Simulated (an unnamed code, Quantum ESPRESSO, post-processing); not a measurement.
# 1T-SrCl2, 1 layer in a field-effect set-up, part 6 of 7

Aim: where the induced charge goes and how the bands change when 1T-SrCl2, 1 layer is doped by a gate.

Quantum ESPRESSO 7.5; plane-wave DFT, PBE, PseudoDojo norm-conserving pseudopotentials; geometry by the unnamed code with PAW datasets.

So far. Step 8 (Density by pp.x): The density integrates to 24.056 electrons, as the 24.06 of the input ask. Step 14 (Bands along a path: charge 0.0556 e against a gate): Along this path the valence top lies between K and Γ and the conduction bottom at Γ.

## 17. Density by pp.x

File g3.rho.in:

```
&inputpp
  prefix = 'g3'
  outdir = './out'
  filplot = 'g3.rho.dat'
  plot_num = 0
/
```

On the command line:

```console
$ OMP_NUM_THREADS=1 mpirun -n 4 pp.x -in g3.rho.in > g3.rho.out
```

Hardware: 4 MPI ranks of Arm Neoverse V2, shared host.

This step gave:

| Property | Result |
| --- | --- |
| electrons by integration | 24.14 e |

## 18. Potential by pp.x

File g3.pot.in:

```
&inputpp
  prefix = 'g3'
  outdir = './out'
  filplot = 'g3.pot.dat'
  plot_num = 11
/
```

On the command line:

```console
$ OMP_NUM_THREADS=1 mpirun -n 4 pp.x -in g3.pot.in > g3.pot.out
```

Each curve counts from the Fermi level of its own run.

The runs together. Table of potential energy by z:

```
z (Å)  3.2×10¹³ electrons per cm² (eV)  3.2×10¹³ holes per cm² (eV)  8.1×10¹³ electrons per cm² (eV)
    0                             2.33                         7.70                             2.46
    1                             2.33                         7.70                             2.46
    2                             2.33                         7.70                             2.46
    3                             2.33                         7.70                             2.46
    4                             23.7                         29.1                             23.8
    5                             29.5                         34.9                             29.7
    6                             26.7                         37.8                             23.4
    7                             27.3                         37.2                             24.9
    8                            0.674                         9.43                           -0.873
    9                             1.24                         8.84                            0.500
   10                             1.40                         7.95                             1.24
   11                            -5.82                        0.144                            -5.75
   12                            -6.55                       -0.798                            -6.47
   13                            -13.3                        -7.65                            -13.2
   14                            -9.21                        -3.74                            -9.08
   15                            0.624                         6.04                            0.758
   16                             2.25                         7.64                             2.39
   17                             2.32                         7.70                             2.46
   18                             2.33                         7.70                             2.46
   19                             2.33                         7.70                             2.46
   20                             2.33                         7.70                             2.46
   21                             2.33                         7.70                             2.46
   22                             2.33                         7.70                             2.46
   23                             2.33                         7.70                             2.46
   24                             2.33                         7.70                             2.46
   25                             2.33                         7.70                             2.46
```

## 19. Band structure: charge -0.1391 e against a gate

File g3.bands.in:

```
&control
  prefix = 'g3.bands'
  outdir = './out'
  pseudo_dir = './pseudo'
  calculation = 'bands'
  tefield = .true.
  dipfield = .true.
  gate = .true.
/
&system
  ibrav = 0
  nat = 3
  ntyp = 2
  ecutwfc = 56
  ecutrho = 224
  occupations = 'smearing'
  smearing = 'fd'
  degauss = 0.004
  edir = 3
  emaxpos = 0.215711
  eopreg = 0.01
  eamp = 0.0
  zgate = 0.227711
  block = .true.
  block_1 = 0.14919
  block_2 = 0.306232
  block_height = 2.0
  tot_charge = -0.1391
  nbnd = 18
/
&electrons
  conv_thr = 1e-07
  mixing_beta = 0.4
  electron_maxstep = 120
  mixing_mode = 'local-TF'
/
ATOMIC_SPECIES
  Cl  35.4500  Cl.dojo-sr-pbe-0.4.1-standard.upf
  Sr  87.6200  Sr.dojo-sr-pbe-0.4.1-standard.upf
CELL_PARAMETERS angstrom
  4.44633649874374 0.00000000000000 0.00000000000000
  -2.22316824937187 3.85064036168603 -0.00000000000000
  0.00000000000000 0.00000000000000 25.47084691020000
ATOMIC_POSITIONS crystal
  Cl  0.666666666667 0.333333333333 0.444946819158
  Sr  -0.000000000000 -0.000000000000 0.499999997951
  Cl  0.333333333333 0.666666666667 0.555053182891
K_POINTS crystal_b
4
  0.0000000000 0.0000000000 0.0000000000 14
  0.5000000000 0.0000000000 0.0000000000 14
  0.3333333333 0.3333333333 0.0000000000 14
  0.0000000000 0.0000000000 0.0000000000 1
```

On the command line:

```console
$ cp -r out/g3.save out/g3.bands.save
$ cp out/g3.xml out/g3.bands.xml
$ OMP_NUM_THREADS=1 mpirun -n 4 pw.x -nk 4 -in g3.bands.in > g3.bands.out
```

The program printed:

```text
[banner, memory and clock lines left out]
Program PWSCF v.7.5 starts
[citation notice left out]

[...]
Message from routine setup:
[...]
bravais-lattice index     =            0
     lattice parameter (alat)  =       8.4024  a.u.
     unit-cell volume          =    2942.8984 (a.u.)^3
     number of atoms/cell      =            3
     number of atomic types    =            2
     number of electrons       =        24.14
     number of Kohn-Sham states=           18
     kinetic-energy cutoff     =      56.0000  Ry
     charge density cutoff     =     224.0000  Ry
     Exchange-correlation= PBE
                           (   1   4   3   4   0   0   0)

[...]
PseudoPot. # 1 for Cl read from file:
     ./pseudo/Cl.dojo-sr-pbe-0.4.1-standard.upf
     Pseudo is Norm-conserving + core correction, Zval =  7.0
     Generated using ONCVPSP code by D. R. Hamann
     Using radial grid of 1028 points,  6 beta functions with:
                l(1) =   0
                l(2) =   0
                l(3) =   1
                l(4) =   1
                l(5) =   2
                l(6) =   2

     PseudoPot. # 2 for Sr read from file:
     ./pseudo/Sr.dojo-sr-pbe-0.4.1-standard.upf
     Pseudo is Norm-conserving + core correction, Zval = 10.0
     Generated using ONCVPSP code by D. R. Hamann
     Using radial grid of 1834 points,  6 beta functions with:
                l(1) =   0
                l(2) =   0
                l(3) =   1
                l(4) =   1
                l(5) =   2
                l(6) =   2

     atomic species   valence    mass     pseudopotential
     Cl                7.00    35.45000     Cl( 1.00)
     Sr               10.00    87.62000     Sr( 1.00)

      6 Sym. Ops. (no inversion) found

                                    s                        frac. trans.

      isym =  1     identity

 cryst.   s( 1) = (     1          0          0      )
                  (     0          1          0      )
                  (     0          0          1      )

 cart.    s( 1) = (  1.0000000  0.0000000  0.0000000 )
                  (  0.0000000  1.0000000  0.0000000 )
                  (  0.0000000  0.0000000  1.0000000 )

      isym =  2     120 deg rotation - cryst. axis [0,0,1]

 cryst.   s( 2) = (     0          1          0      )
                  (    -1         -1          0      )
                  (     0          0          1      )

 cart.    s( 2) = ( -0.5000000 -0.8660254  0.0000000 )
                  (  0.8660254 -0.5000000  0.0000000 )
                  (  0.0000000  0.0000000  1.0000000 )

      isym =  3     120 deg rotation - cryst. axis [0,0,-1]

 cryst.   s( 3) = (    -1         -1          0      )
                  (     1          0          0      )
                  (     0          0          1      )

 cart.    s( 3) = ( -0.5000000  0.8660254  0.0000000 )
                  ( -0.8660254 -0.5000000  0.0000000 )
                  (  0.0000000  0.0000000  1.0000000 )

      isym =  4     inv. 180 deg rotation - cart. axis [1,0,0]

 cryst.   s( 4) = (    -1          0          0      )
                  (     1          1          0      )
                  (     0          0          1      )

 cart.    s( 4) = ( -1.0000000  0.0000000  0.0000000 )
                  (  0.0000000  1.0000000  0.0000000 )
                  (  0.0000000  0.0000000  1.0000000 )

      isym =  5     inv. 180 deg rotation - cryst. axis [0,1,0]

 cryst.   s( 5) = (     1          1          0      )
                  (     0         -1          0      )
                  (     0          0          1      )

 cart.    s( 5) = (  0.5000000  0.8660254  0.0000000 )
                  (  0.8660254 -0.5000000  0.0000000 )
                  (  0.0000000  0.0000000  1.0000000 )

      isym =  6     inv. 180 deg rotation - cryst. axis [1,1,0]

 cryst.   s( 6) = (     0         -1          0      )
                  (    -1          0          0      )
                  (     0          0          1      )

 cart.    s( 6) = (  0.5000000 -0.8660254  0.0000000 )
                  ( -0.8660254 -0.5000000  0.0000000 )
                  (  0.0000000  0.0000000  1.0000000 )

[...]
number of k points=    43  Fermi-Dirac smearing, width (Ry)=  0.0040
[...]
Dense  grid:   166195 G-vectors     FFT dimensions: (  45,  45, 240)

     Adding charged plate to compensate the charge of the system - add_gatefield
     see PRB 89, 245406 (2014), works only for 2D systems perpendicular to z
                                i.e. 3rd lattice vector is (0,0,c)

        prefactor of the potential in [Ha a.u.]:    -0.014295
               position of the gate within cell:     0.22771
         ion-gate + gate-gate contribution to the total energy:    -6.453756
                         gate-gate contribution:     0.015951

        Adding potential to prevent charge spilling into region of the gate
        Potential is linearly increased and decreased within the first/last eopreg of block_size
        block_size =  0.15704 in units of unit cell length
        block_height =  2.00000 in Ry

     The potential is recalculated from file :
     ./out/g3.bands.save/charge-density

     Adding external electric field

     Computed dipole along edir(3) :
        Elec. dipole         -1.0978 Ry au,         -2.7903 Debye
        Ion. dipole          -1.1028 Ry au,         -2.8030 Debye
        Dipole               -1.1742 Ry au,         -2.9846 Debye
        Dipole field         -0.0050 Ry au,

        Potential amp.        0.4779 Ry
        Total length         47.6516 bohr

     Starting wfcs are   13 randomized atomic wfcs +    5 random wfcs

     Band Structure Calculation
     Davidson diagonalization with overlap

     Computing kpt #:     1  of    11 on this pool
     c_bands:  1 eigenvalues not converged

     Computing kpt #:     2  of    11 on this pool

     Computing kpt #:     3  of    11 on this pool

     Computing kpt #:     4  of    11 on this pool

     Computing kpt #:     5  of    11 on this pool

     Computing kpt #:     6  of    11 on this pool

     Computing kpt #:     7  of    11 on this pool

     Computing kpt #:     8  of    11 on this pool

     Computing kpt #:     9  of    11 on this pool
     c_bands:  1 eigenvalues not converged

     Computing kpt #:    10  of    11 on this pool
     c_bands:  1 eigenvalues not converged

     Computing kpt #:    11  of    11 on this pool

     ethr =  4.14E-10,  avg # of iterations = 89.0

     End of band structure calculation

          k = 0.0000 0.0000 0.0000 ( 20677 PWs)   bands (ev):

   -37.7336 -19.9753 -19.7026 -19.7026 -17.9393 -17.3510  -6.7088  -6.4514
    -6.4514  -5.6079  -5.6079  -5.5809  -0.0329   1.3715   1.4828   1.4828
     2.2230   2.7137

          k = 0.0357 0.0206 0.0000 ( 20715 PWs)   bands (ev):

   -37.7335 -19.9734 -19.7091 -19.7031 -17.9321 -17.3536  -6.7055  -6.4558
    -6.4488  -5.6209  -5.6117  -5.5750  -0.0093   1.3713   1.4692   1.4976
     2.2250   2.7241

[...]
```

Numbers from this step:

```
valence top, on the run's zero       : -5.471 eV
conduction bottom, on the run's zero : -0.03291 eV
gap by band count                    : 5.438 eV
```

Band numbers count within the set of bands kept for display. The electronic bands at the labelled points (eV, zero at the Fermi level; # counts the bands kept):

```
  point     #3     #4     #5     #6     #7    #8    #9   #10
      Γ  -6.74  -5.90  -5.90  -5.87  -0.33  1.08  1.19  1.19
halfway  -6.64  -6.23  -6.04  -5.77   0.43  0.87  1.54  1.83
      M  -6.53  -6.19  -6.15  -5.94   0.40  1.60  2.18  2.69
halfway  -6.57  -6.25  -6.13  -5.95   0.71  1.51  1.85  2.77
      K  -6.68  -6.23  -6.13  -5.99   1.13  1.45  1.53  3.00
halfway  -6.64  -6.25  -6.10  -5.77   0.72  0.90  1.41  1.76
      Γ  -6.74  -5.90  -5.90  -5.87  -0.33  1.08  1.19  1.19
```

An edge by band count lies at the Fermi level or within reach of the smearing, so that band is partly filled.

Along this path the valence top lies between K and Γ and the conduction bottom at Γ.

## 20. Induced charge

The planar mean by z:

z (Å), planar mean (e/Å³) and a bar from the least value:
```
      6.5    0.00000 ###
      7.0    0.00000 ###
      7.5    0.00004 ###
      8.0    0.00036 ######
      8.5    0.00095 ##########
      9.0    0.00167 ################
      9.5    0.00250 ######################
     10.0    0.00343 #############################
     10.5    0.00362 ##############################
     11.0    0.00210 ###################
     11.5    0.00112 ###########
     12.0   -0.00041 
     12.5   -0.00034 #
     13.0   -0.00005 ###
     13.5    0.00027 #####
     14.0    0.00052 #######
     14.5    0.00015 ####
     15.0   -0.00003 ###
     15.5    0.00008 ####
     16.0    0.00011 ####
     16.5    0.00008 ####
     17.0    0.00004 ###
     17.5    0.00002 ###
     18.0    0.00001 ###
     18.5    0.00000 ###
     19.0    0.00000 ###
     19.5    0.00000 ###
     20.0    0.00000 ###
     20.5    0.00000 ###
```

Running integral, electrons below z against z:

z (Å), running integral, electrons below z (e/Å²) and a bar:
```
        7    0.00000 
        8    0.00011 
        9    0.00115 ####
       10    0.00377 ##############
       11    0.00698 ##########################
       12    0.00784 #############################
       13    0.00752 ############################
       14    0.00780 #############################
       15    0.00795 #############################
       16    0.00802 ##############################
       17    0.00810 ##############################
       18    0.00812 ##############################
       19    0.00812 ##############################
       20    0.00812 ##############################
       21    0.00812 ##############################
       22    0.00812 ##############################
       23    0.00812 ##############################
       24    0.00812 ##############################
       25    0.00812 ##############################
```

## 21. Projected density of states

Projections on atomic orbitals tell which layers and orbitals hold the states near the zero of energy.

File pdos.in:

```
&projwfc
  prefix = 'g3'
  outdir = './out'
  filpdos = 'pdos'
  Emin = -2.708
  Emax = 3.292
  DeltaE = 0.04
  ngauss = 0
  degauss = 0.005
/
```

On the command line:

```console
$ OMP_NUM_THREADS=1 mpirun -n 4 projwfc.x -in pdos.in > pdos.out
```

The program printed:

```text
[banner, memory and clock lines left out]
Program PROJWFC v.7.5 starts

          URL

     ./out/g3.save/

     IMPORTANT: XC functional enforced from input :
     Exchange-correlation= PBE
                           (   1   4   3   4   0   0   0)
     Any further DFT definition will be discarded
     Please, verify this is what you really want

     Adding charged plate to compensate the charge of the system - add_gatefield
     see PRB 89, 245406 (2014), works only for 2D systems perpendicular to z
                                i.e. 3rd lattice vector is (0,0,c)

        prefactor of the potential in [Ha a.u.]:    -0.014295
               position of the gate within cell:     0.22771
         ion-gate + gate-gate contribution to the total energy:    -6.453756
                         gate-gate contribution:     0.015951

        Adding potential to prevent charge spilling into region of the gate
        Potential is linearly increased and decreased within the first/last eopreg of block_size
        block_size =  0.15704 in units of unit cell length
        block_height =  2.00000 in Ry

     Adding external electric field

     Computed dipole along edir(3) :
        Dipole               -1.1742 Ry au,         -2.9846 Debye
        Dipole field         -0.0050 Ry au,

        Potential amp.        0.4779 Ry
        Total length         47.6516 bohr

     Gaussian broadening (read from input): ngauss,degauss=   0    0.005000

     Calling projwave ....
     one sub-group per band group will be used

     linear algebra parallelized on   4 procs

  Problem Sizes
  natomwfc =           13
  nx       =            7
  nbnd     =           18
  nkstot   =           19
  npwx     =         5295
  nkb      =           54

     Atomic states used for projection
     (read from pseudopotential files):

     state #   1: atom   1 (Cl ), wfc  1 (l=0 m= 1)
     state #   2: atom   1 (Cl ), wfc  2 (l=1 m= 1)
     state #   3: atom   1 (Cl ), wfc  2 (l=1 m= 2)
     state #   4: atom   1 (Cl ), wfc  2 (l=1 m= 3)
     state #   5: atom   2 (Sr ), wfc  1 (l=0 m= 1)
     state #   6: atom   2 (Sr ), wfc  2 (l=1 m= 1)
     state #   7: atom   2 (Sr ), wfc  2 (l=1 m= 2)
     state #   8: atom   2 (Sr ), wfc  2 (l=1 m= 3)
     state #   9: atom   2 (Sr ), wfc  3 (l=0 m= 1)
     state #  10: atom   3 (Cl ), wfc  1 (l=0 m= 1)
     state #  11: atom   3 (Cl ), wfc  2 (l=1 m= 1)
     state #  12: atom   3 (Cl ), wfc  2 (l=1 m= 2)
     state #  13: atom   3 (Cl ), wfc  2 (l=1 m= 3)

[... projections of each state ...]
Lowdin Charges:

     Atom #   1: total charge =   7.7463, s =  1.9379,
     Atom #   1: total charge =   7.7463, p =  5.8085, pz=  1.9571, px=  1.9257, py=  1.9257,
     Atom #   2: total charge =   8.4168, s =  2.4212,
     Atom #   2: total charge =   8.4168, p =  5.9956, pz=  1.9997, px=  1.9980, py=  1.9980,
     Atom #   3: total charge =   7.7299, s =  1.9375,
     Atom #   3: total charge =   7.7299, p =  5.7925, pz=  1.9490, px=  1.9218, py=  1.9218,
     Spilling Parameter:   0.0102
```

This step gave:

| Item | Value |
| --- | --- |
| spilling of the projection | 0.0102 |

The density of states has structure finer than the step of the table below, so its rows give means over 0.2 eV, whole bins alone (the curve runs from -3.00 to 1.68 eV). Peaks (eV: height): 0.08: 0.882, 0.52: 3.77, 1.00: 4.44, 1.40: 6.32, 1.56: 6.45.

Gaussian width 0.005 Ry; cut where the computed bands begin to run out. The density of states by energy, zero at the Fermi level; means over each step:

```
energy (eV)  density of states (states/eV a cell)
       -0.6                                3.6e-5
       -0.4                                0.0608
       -0.2                                 0.417
        0.0                                 0.570
        0.2                                 0.381
        0.4                                  2.57
        0.6                                  2.61
        0.8                                  3.21
        1.0                                  4.16
        1.2                                  3.42
        1.4                                  5.45
```

(Continued in part 7 of 7.)

[Logs are printed without paths, hosts, clocks, repeated set-up lines and the standing remarks that a program may print on its own settings, such as how far it seeks lower states.]

[Hosts, paths, dates, database ids (printed as entryN), source tags and the programs' standing remarks are cut or masked in the printed files.]

[Maps of the electrostatic potential energy from the unnamed code leave out the sawtooth potential of an applied field or a dipole correction, so their vacuum need not be flat; planar profiles and work functions include it.]
